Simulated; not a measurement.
**YbZn in the CsCl-type structure**

The computed numbers are results of PBE, scalar-relativistic (no spin polarisation) in a plane-wave PAW code at 420 eV, Γ-centred 10×10×10 mesh, 0.05 eV Gaussian smearing; PAW files: the program's generated set soft_2.

```
Yb Zn
1.0
     3.58744    0.00000    0.00000
     0.00000    3.58744    0.00000
     0.00000    0.00000    3.58744
Yb Zn
1 1
Direct
  0.00000 0.00000 0.00000
  0.50000 0.50000 0.50000
```

The start was a prototype's sites filled with these elements; the Crystallography Open Database holds the compound in this structure.

The cell has space group Pm-3m (read at 0.01 Å). In it the stress is 0.02, 0.02, 0.02, 0.00, 0.00, 0.00 GPa and the largest force component 0.000 eV/Å. Each change below starts from this cell, without further relaxation. Stress is in GPa, positive in compression, in the order xx, yy, zz, yz, xz, xy; energies are counted from the cell above and are free energies with the smearing's entropy, which match forces and stress in a metal.

Task: One atom was moved along a Cartesian axis, and these forces appeared. Which atom, and about how far?
```
atom  Fx (eV/Å)     Fy      Fz
 Yb1      0.000  0.000   0.142
 Zn2      0.000  0.000  -0.142
```

Result: Atom 2 (Zn) is moved by 0.05 Å along z; the energy changes by 3.6 meV per cell. Moving the other atom the opposite way is the same thing.

Task: What happens when atom 1 (Yb) is moved by 0.02 Å along y?

Result: The energy changes by 0.6 meV per cell, and the force on it along the shift is -0.057 eV/Å (−F/u = 2.85 eV/Å²). Stress: 0.03, 0.02, 0.03, 0.00, 0.00, 0.00.
```tsv
atom	Fx (eV/Å)	Fy	Fz
Yb1	0.000	-0.057	0.000
Zn2	0.000	0.057	0.000
```

Task: What stress follows from an engineering strain of 1 % in yy, atoms carried along?

Result: -0.23, -0.73, -0.23, 0.00, 0.00, 0.00 GPa; the energy changes by 1.0 meV per cell.
The change of the stress over the strain gives a clamped-atom stiffness of about 74 GPa for this component, a secant value that lies under the elastic constant in tension and over it in compression, by several per cent for each per cent of strain.
In a harmonic crystal the energy would rise by V(½Cε² − σ₀ε), with σ₀ the stress of the unstrained cell, = 1.0 meV, which matches.

Task: A single strain component, atoms carried along, gave the stress 0.02, 0.03, 0.03, 0.42, 0.00, 0.00. Which component, and about how large?

Result: An engineering strain of -1 % in yz; the energy changes by 0.6 meV per cell.

Task: All atoms and the cell are disturbed at random:
```
CELL_PARAMETERS angstrom
3.56098 0.01523 0.00953
0.01523 3.62385 -0.01835
0.00953 -0.01835 3.51736
ATOMIC_POSITIONS crystal
Yb 0.93174 0.04363 0.97314
Zn 0.56826 0.45637 0.52686
```
Give the energy change, the stress and the forces.

Result: 683.6 meV per cell; stress 4.32, 6.37, 9.10, -2.58, 3.26, -5.77 GPa.
```
atom  Fx (eV/Å)      Fy      Fz
 Yb1      1.888  -1.567   0.942
 Zn2     -1.888   1.567  -0.942
```

Task: All atoms and the cell are disturbed at random:
```
CELL_PARAMETERS angstrom
3.62989 -0.04069 0.00485
-0.04069 3.57803 -0.00554
0.00485 -0.00554 3.58471
ATOMIC_POSITIONS crystal
Yb 0.98727 0.00228 0.00093
Zn 0.51273 0.49772 0.49907
```
Give the energy change, the stress and the forces.

Result: 16.3 meV per cell; stress -0.67, 0.13, 0.02, 0.12, -0.12, 0.84 GPa.
| atom | Fx (eV/Å) | Fy | Fz |
| --- | --- | --- | --- |
| Yb1 | 0.253 | -0.023 | -0.022 |
| Zn2 | -0.253 | 0.023 | 0.022 |

Without a U the 4f levels of Yb lie too near the Fermi level, so their share of the states there, and what hangs on it, is overstated. These numbers lack spin–orbit coupling. Spin polarisation wasn't allowed in this run, so with an open shell this may not be the ground state.

Timing: 7 timed runs behind this (PBE single point; inputs of 2 atoms) took 4.4 to 39 s of wall time each (median 12 s), on 2 threads of Arm Neoverse V1. Launch command: `dft run input.yaml --threads 2 --pin off --max-ram 2662MiB --backend cpu --events-out ev --progress --plain --runs-dir out`. The hosts were shared, so the times are rough. The program was a development build.
